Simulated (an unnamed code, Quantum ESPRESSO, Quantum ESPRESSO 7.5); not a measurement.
## C chain with one Co atom in line: ballistic transmission

Wanted: the transmission near the Fermi level and the conductance of this junction: C chain with one Co atom in line.

Main program and level: Quantum ESPRESSO 7.5; plane-wave DFT, PBE, GBRV ultrasoft pseudopotentials (cross-check by the unnamed code with PAW datasets).

### Step 1. Set-up

The cell holds 13 atoms: 12 C and 1 Co. Its edges and angles: a = 7.500 Å, b = 7.500 Å, c = 17.389 Å, α = 90.0°, β = 90.0°, γ = 90.0°. Regions: left lead, 6 atoms (6 C); channel, 1 atom (1 Co); right lead, 6 atoms (6 C). Vacuum lies along a and b. The structure is stacked along c, and the current runs across the ab planes.

### Step 2. Ground state

One periodic cell holds a stretch of lead, the junction and more lead; the atoms stay as built.

scf.in reads:

```
&control
  prefix = 'scf'
  outdir = './out'
  pseudo_dir = './pseudo'
  calculation = 'scf'
  tprnfor = .true.
/
&system
  ibrav = 0
  nat = 13
  ntyp = 2
  ecutwfc = 34
  ecutrho = 170
  occupations = 'smearing'
  smearing = 'mv'
  degauss = 0.01
  nspin = 2
  starting_magnetization(2) = 0.33
/
&electrons
  conv_thr = 1e-07
  mixing_beta = 0.25
  electron_maxstep = 120
  mixing_mode = 'local-TF'
/
ATOMIC_SPECIES
  C   12.0110  c_pbe_v1.2.uspp.F.UPF
  Co  58.9332  co_pbe_v1.2.uspp.F.UPF
CELL_PARAMETERS angstrom
  7.50000000000000 0.00000000000000 0.00000000000000
  0.00000000000000 7.50000000000000 0.00000000000000
  0.00000000000000 0.00000000000000 17.38940000000000
ATOMIC_POSITIONS crystal
  C   0.500000000000 0.500000000000 0.000000000000
  C   0.500000000000 0.500000000000 0.073608060083
  C   0.500000000000 0.500000000000 0.147216120165
  C   0.500000000000 0.500000000000 0.220824180248
  C   0.500000000000 0.500000000000 0.294432240330
  C   0.500000000000 0.500000000000 0.368040300413
  Co  0.500000000000 0.500000000000 0.463195969959
  C   0.500000000000 0.500000000000 0.558351639505
  C   0.500000000000 0.500000000000 0.631959699587
  C   0.500000000000 0.500000000000 0.705567759670
  C   0.500000000000 0.500000000000 0.779175819752
  C   0.500000000000 0.500000000000 0.852783879835
  C   0.500000000000 0.500000000000 0.926391939917
K_POINTS automatic
  1 1 3 0 0 0
```

Run with:

```
OMP_NUM_THREADS=1 mpirun -n 2 pw.x -nk 1 -in scf.in > scf.out
```

What it wrote:

```text
Program PWSCF v.7.5 starts
[citation notice left out]

     Parallel version (MPI & OpenMP), running on       2 processor cores
     Number of MPI processes:                 2
     Threads/MPI process:                     1

     MPI processes distributed on     1 nodes
[...]
Current dimensions of program PWSCF are:
     Max number of different atomic species (ntypx) = 10
     Max number of k-points (npk) =  40000
     Max angular momentum in pseudopotentials (lmaxx) =  4
     Message from routine setup:
     using ibrav=0 with symmetry is DISCOURAGED, use correct ibrav instead

     R & G space division:  proc/nbgrp/npool/nimage =       2
     Subspace diagonalization in iterative solution of the eigenvalue problem:
     a serial algorithm will be used

     Parallelization info
     --------------------
     sticks:   dense  smooth     PW     G-vecs:    dense   smooth      PW
     Min        1354    1088    276               123514    88436   11434
     Max        1355    1089    277               123523    88445   11443
     Sum        2709    2177    553               247037   176881   22877

     Using Slab Decomposition

     bravais-lattice index     =            0
     lattice parameter (alat)  =      14.1729  a.u.
     unit-cell volume          =    6600.9087 (a.u.)^3
     number of atoms/cell      =           13
     number of atomic types    =            2
     number of electrons       =        65.00
     number of Kohn-Sham states=           40
     kinetic-energy cutoff     =      34.0000  Ry
     charge density cutoff     =     170.0000  Ry
     scf convergence threshold =      1.0E-07
     mixing beta               =       0.2500
     number of iterations used =            8  local-TF  mixing
     Exchange-correlation= SLA  PW   PBE  PBE
                           (   1   4   3   4   0   0   0)

     celldm(1)=  14.172946  celldm(2)=   0.000000  celldm(3)=   0.000000
     celldm(4)=   0.000000  celldm(5)=   0.000000  celldm(6)=   0.000000

     crystal axes: (cart. coord. in units of alat)
               a(1) = (   1.000000   0.000000   0.000000 )
               a(2) = (   0.000000   1.000000   0.000000 )
               a(3) = (   0.000000   0.000000   2.318587 )

     reciprocal axes: (cart. coord. in units 2 pi/alat)
               b(1) = (  1.000000  0.000000  0.000000 )
               b(2) = (  0.000000  1.000000  0.000000 )
               b(3) = (  0.000000  0.000000  0.431297 )

     PseudoPot. # 1 for C  read from file:
     ./pseudo/c_pbe_v1.2.uspp.F.UPF
     Pseudo is Ultrasoft + core correction, Zval =  4.0
     Generated by new atomic code, or converted to UPF format
     Using radial grid of  721 points,  4 beta functions with:
                l(1) =   0
                l(2) =   0
                l(3) =   1
                l(4) =   1
     Q(r) pseudized with  8 coefficients,  rinner =    1.100   1.100   1.100

     PseudoPot. # 2 for Co read from file:
     ./pseudo/co_pbe_v1.2.uspp.F.UPF
     Pseudo is Ultrasoft + core correction, Zval = 17.0
     Generated by new atomic code, or converted to UPF format
     Using radial grid of  863 points,  6 beta functions with:
                l(1) =   0
                l(2) =   0
                l(3) =   1
                l(4) =   1
                l(5) =   2
                l(6) =   2
     Q(r) pseudized with  8 coefficients,  rinner =    1.200   1.200   1.200
                                                       1.200   1.200

     atomic species   valence    mass     pseudopotential
     C                 4.00    12.01100     C ( 1.00)
     Co               17.00    58.93320     Co( 1.00)

     Starting magnetic structure
     atomic species   magnetization
     C               0.000
     Co              0.330

      8 Sym. Ops. (no inversion) found

   Cartesian axes

     site n.     atom                  positions (alat units)
         1        C      tau(   1) = (   0.5000000   0.5000000   0.0000000  )
         2        C      tau(   2) = (   0.5000000   0.5000000   0.1706667  )
         3        C      tau(   3) = (   0.5000000   0.5000000   0.3413333  )
         4        C      tau(   4) = (   0.5000000   0.5000000   0.5120000  )
         5        C      tau(   5) = (   0.5000000   0.5000000   0.6826667  )
         6        C      tau(   6) = (   0.5000000   0.5000000   0.8533333  )
         7        Co     tau(   7) = (   0.5000000   0.5000000   1.0739600  )
         8        C      tau(   8) = (   0.5000000   0.5000000   1.2945867  )
         9        C      tau(   9) = (   0.5000000   0.5000000   1.4652533  )
        10        C      tau(  10) = (   0.5000000   0.5000000   1.6359200  )
        11        C      tau(  11) = (   0.5000000   0.5000000   1.8065867  )
        12        C      tau(  12) = (   0.5000000   0.5000000   1.9772533  )
        13        C      tau(  13) = (   0.5000000   0.5000000   2.1479200  )

     number of k points=     2  Marzari-Vanderbilt smearing, width (Ry)=  0.0100
                       cart. coord. in units 2pi/alat
        k(    1) = (   0.0000000   0.0000000   0.0000000), wk =   0.3333333
        k(    2) = (   0.0000000   0.0000000   0.1437657), wk =   0.6666667

     Dense  grid:   247037 G-vectors     FFT dimensions: (  60,  60, 144)

     Smooth grid:   176881 G-vectors     FFT dimensions: (  54,  54, 125)

     Estimated max dynamical RAM per process >     591.88 MB

     Estimated total dynamical RAM >       1.16 GB

     Check: negative core charge=   -0.000003
     Generating pointlists ...
     new r_m :   0.0704 (alat units)  0.9978 (a.u.) for type    1
     new r_m :   0.0910 (alat units)  1.2899 (a.u.) for type    2

     Initial potential from superposition of free atoms

     starting charge      63.9995, renormalised to      65.0000

     negative rho (up, down):  6.603E-04 2.093E-04
     Starting wfcs are   61 randomized atomic wfcs

     total cpu time spent up to now is        3.3 secs

     per-process dynamical memory:   144.3 Mb

     Self-consistent Calculation

     iteration #  1     ecut=    34.00 Ry     beta= 0.25
     Davidson diagonalization with overlap
     ethr =  1.00E-02,  avg # of iterations =  2.0

     negative rho (up, down):  4.409E-04 2.024E-04

     total cpu time spent up to now is       10.0 secs

     total energy              =    -435.71165784 Ry
     estimated scf accuracy    <       6.06325044 Ry

     total magnetization       =     3.03 Bohr mag/cell
     absolute magnetization    =     3.86 Bohr mag/cell

     iteration #  2     ecut=    34.00 Ry     beta= 0.25
[...]
total energy              =    -435.18944436 Ry
     estimated scf accuracy    <       0.04172814 Ry

     total magnetization       =     2.03 Bohr mag/cell
     absolute magnetization    =     2.45 Bohr mag/cell

[...]
iteration # 24     ecut=    34.00 Ry     beta= 0.25
[...]
negative rho (up, down):  6.031E-04 1.212E-03

[...]
total energy              =    -435.19076414 Ry
     estimated scf accuracy    <       0.00002938 Ry

     total magnetization       =     1.69 Bohr mag/cell
     absolute magnetization    =     2.33 Bohr mag/cell

     iteration # 25     ecut=    34.00 Ry     beta= 0.25
[...]
negative rho (up, down):  5.174E-04 1.103E-03

[...]
total energy              =    -435.19076777 Ry
     estimated scf accuracy    <       0.00000747 Ry

     total magnetization       =     1.69 Bohr mag/cell
     absolute magnetization    =     2.33 Bohr mag/cell

     iteration # 26     ecut=    34.00 Ry     beta= 0.25
[...]
negative rho (up, down):  5.134E-04 1.098E-03

[...]
total energy              =    -435.19076785 Ry
     estimated scf accuracy    <       0.00000945 Ry

     total magnetization       =     1.69 Bohr mag/cell
     absolute magnetization    =     2.33 Bohr mag/cell

     iteration # 27     ecut=    34.00 Ry     beta= 0.25
[...]
negative rho (up, down):  4.933E-04 1.077E-03

[...]
total energy              =    -435.19076840 Ry
     estimated scf accuracy    <       0.00000115 Ry

     total magnetization       =     1.69 Bohr mag/cell
     absolute magnetization    =     2.33 Bohr mag/cell

     iteration # 28     ecut=    34.00 Ry     beta= 0.25
[...]
negative rho (up, down):  4.075E-04 9.540E-04

[...]
total energy              =    -435.19076876 Ry
     estimated scf accuracy    <       0.00000098 Ry

     total magnetization       =     1.69 Bohr mag/cell
     absolute magnetization    =     2.33 Bohr mag/cell

     iteration # 29     ecut=    34.00 Ry     beta= 0.25
[...]
negative rho (up, down):  4.061E-04 9.543E-04

[...]
total energy              =    -435.19076890 Ry
     estimated scf accuracy    <       0.00000025 Ry

     total magnetization       =     1.69 Bohr mag/cell
     absolute magnetization    =     2.33 Bohr mag/cell

     iteration # 30     ecut=    34.00 Ry     beta= 0.25
[...]
negative rho (up, down):  3.922E-04 9.311E-04

[...]
total energy              =    -435.19076897 Ry
     estimated scf accuracy    <       0.00000014 Ry

     total magnetization       =     1.69 Bohr mag/cell
     absolute magnetization    =     2.33 Bohr mag/cell

     iteration # 31     ecut=    34.00 Ry     beta= 0.25
[...]
negative rho (up, down):  3.938E-04 9.291E-04

     Magnetic moment per site  (integrated on atomic sphere of radius R)
     atom   1 (R=0.070)  charge=  1.3376  magn= -0.0048
     atom   2 (R=0.070)  charge=  1.3389  magn= -0.0090
     atom   3 (R=0.070)  charge=  1.3404  magn= -0.0004
     atom   4 (R=0.070)  charge=  1.3377  magn= -0.0140
     atom   5 (R=0.070)  charge=  1.3537  magn=  0.0074
     atom   6 (R=0.070)  charge=  1.2883  magn= -0.0273
     atom   7 (R=0.091)  charge= 13.2743  magn=  1.4061
     atom   8 (R=0.070)  charge=  1.2899  magn= -0.0273
     atom   9 (R=0.070)  charge=  1.3513  magn=  0.0074
     atom  10 (R=0.070)  charge=  1.3386  magn= -0.0140
     atom  11 (R=0.070)  charge=  1.3404  magn= -0.0004
     atom  12 (R=0.070)  charge=  1.3379  magn= -0.0091
     atom  13 (R=0.070)  charge=  1.3400  magn= -0.0048

[...]
End of self-consistent calculation

 ------ SPIN UP ------------

          k = 0.0000 0.0000 0.0000 ( 22181 PWs)   bands (ev):

  -100.3680 -63.8100 -63.5495 -63.5495 -19.9005 -19.5883 -19.1289 -18.5180
   -17.8309 -16.9590 -16.1806 -15.1857 -14.4000 -13.5281 -13.0420 -11.0238
    -8.9178  -8.9178  -8.5401  -8.5401  -7.7629  -7.7629  -7.6134  -7.6134
    -7.3296  -6.6190  -6.2004  -6.2004  -5.8782  -5.7625  -5.7625  -5.4019
    -3.7234  -3.7234  -3.0252  -3.0252  -0.4223  -0.4223   0.2314   0.2314

          k = 0.0000 0.0000 0.1438 ( 22089 PWs)   bands (ev):

  -100.3680 -63.8098 -63.5494 -63.5494 -19.9000 -19.5906 -19.1224 -18.5321
   -17.8055 -17.0017 -16.1202 -15.2603 -14.3214 -13.5913 -13.0157 -11.0245
    -8.9279  -8.9279  -8.4828  -8.4828  -8.0131  -8.0131  -7.3295  -7.2329
    -7.2329  -6.6552  -6.6552  -6.6187  -5.8777  -5.4017  -5.2633  -5.2633
    -4.2779  -4.2779  -2.4152  -2.4152  -1.1548  -1.1548   1.0488   1.0491

 ------ SPIN DOWN ----------

          k = 0.0000 0.0000 0.0000 ( 22181 PWs)   bands (ev):

   -98.2431 -62.0013 -61.3659 -61.3659 -19.9307 -19.6181 -19.1563 -18.5425
   -17.8445 -16.9822 -16.2104 -15.2149 -14.4085 -13.5457 -13.0488 -10.5780
    -8.9560  -8.9560  -8.5349  -8.5349  -7.7983  -7.7983  -7.3278  -7.2431
    -7.2431  -5.7875  -5.7875  -5.7200  -5.7200  -4.6128  -3.8672  -3.6735
    -3.4504  -3.4504  -3.0475  -3.0475  -0.3243  -0.3243   0.3647   0.3647

          k = 0.0000 0.0000 0.1438 ( 22089 PWs)   bands (ev):

   -98.2431 -62.0012 -61.3658 -61.3658 -19.9302 -19.6202 -19.1503 -18.5557
   -17.8203 -17.0231 -16.1544 -15.2811 -14.3406 -13.5985 -13.0276 -10.5783
    -8.9612  -8.9612  -8.5068  -8.5068  -7.9010  -7.9010  -7.3278  -7.0095
    -7.0095  -6.3716  -6.3716  -5.0154  -5.0154  -4.6123  -4.1749  -4.1749
    -3.8669  -3.6732  -2.2998  -2.2998  -1.0717  -1.0717   0.3966   0.6506

     the Fermi energy is    -3.8952 ev

!    total energy              =    -435.19076908 Ry
     estimated scf accuracy    <       0.00000007 Ry
     smearing contrib. (-TS)   =      -0.00043281 Ry
     internal energy E=F+TS    =    -435.19033626 Ry

     The total energy is F=E-TS. E is the sum of the following terms:
     one-electron contribution =    -797.46109470 Ry
     hartree contribution      =     401.71484083 Ry
     xc contribution           =     -74.97052395 Ry
     ewald contribution        =      35.52644156 Ry

     total magnetization       =     1.69 Bohr mag/cell
     absolute magnetization    =     2.33 Bohr mag/cell

     convergence has been achieved in  31 iterations

     negative rho (up, down):  3.938E-04 9.291E-04

     Forces acting on atoms (cartesian axes, Ry/au):

     atom    1 type  1   force =     0.00000000    0.00000000    0.02542305
     atom    2 type  1   force =     0.00000000    0.00000000   -0.02823628
     atom    3 type  1   force =     0.00000000    0.00000000    0.03454052
     atom    4 type  1   force =     0.00000000    0.00000000   -0.05582909
     atom    5 type  1   force =     0.00000000    0.00000000    0.03007473
     atom    6 type  1   force =     0.00000000    0.00000000   -0.16517909
     atom    7 type  2   force =     0.00000000    0.00000000    0.00002264
     atom    8 type  1   force =     0.00000000    0.00000000    0.16518496
     atom    9 type  1   force =     0.00000000    0.00000000   -0.03016972
     atom   10 type  1   force =     0.00000000    0.00000000    0.05599910
     atom   11 type  1   force =     0.00000000    0.00000000   -0.03472384
     atom   12 type  1   force =     0.00000000    0.00000000    0.02837418
     atom   13 type  1   force =     0.00000000    0.00000000   -0.02548115

     Total force =     0.260642     Total SCF correction =     0.000269

[...]
=------------------------------------------------------------------------------=
   JOB DONE.
=------------------------------------------------------------------------------=
```

Run time: 3 min. Hardware: 2 MPI ranks of Arm Neoverse V1, shared host; peak memory 1.2 GiB; 6 min of CPU time.

Numbers from this step:

| Property | Result |
| --- | --- |
| free energy | -5921.0721 eV |
| Fermi energy | -3.895 eV |
| magnetization | 1.69 μB |
| absolute magnetization | 2.33 μB |

The program's own clock; routines nest. Time by routine:

| routine | wall time (s) | calls |
| --- | --- | --- |
| PWSCF | 180.3 | 1 |
| electrons | 175.5 | 1 |
| c_bands | 89.02 | 31 |
| cegterg | 87.08 | 124 |
| h_psi | 68.16 | 365 |
| fftw | 64.6 | 26526 |
| vloc_psi | 55.83 | 365 |
| sum_band | 42.94 | 31 |
| mix_rho | 20.86 | 31 |
| newd | 16.48 | 32 |
| ffts | 13.39 | 3816 |
| calbec | 9.28 | 505 |
| v_of_rho | 6.38 | 32 |
| h_psi:calbec | 6.14 | 365 |

The run needed 31 iterations to bring the estimated error under 1e-07 Ry; the largest force on any atom, held or free, is 4.25 eV/Å. The cell keeps a moment of 1.7 μB.

[end of part 1 of 4]

[Logs are printed without paths, hosts, clocks, repeated set-up lines and the standing remarks that a program may print on its own settings, such as how far it seeks lower states.]

[Hosts, paths, dates, database ids (printed as entryN), source tags and the programs' standing remarks are cut or masked in the printed files.]

[Maps of the electrostatic potential energy from the unnamed code leave out the sawtooth potential of an applied field or a dipole correction, so their vacuum need not be flat; planar profiles and work functions include it.]
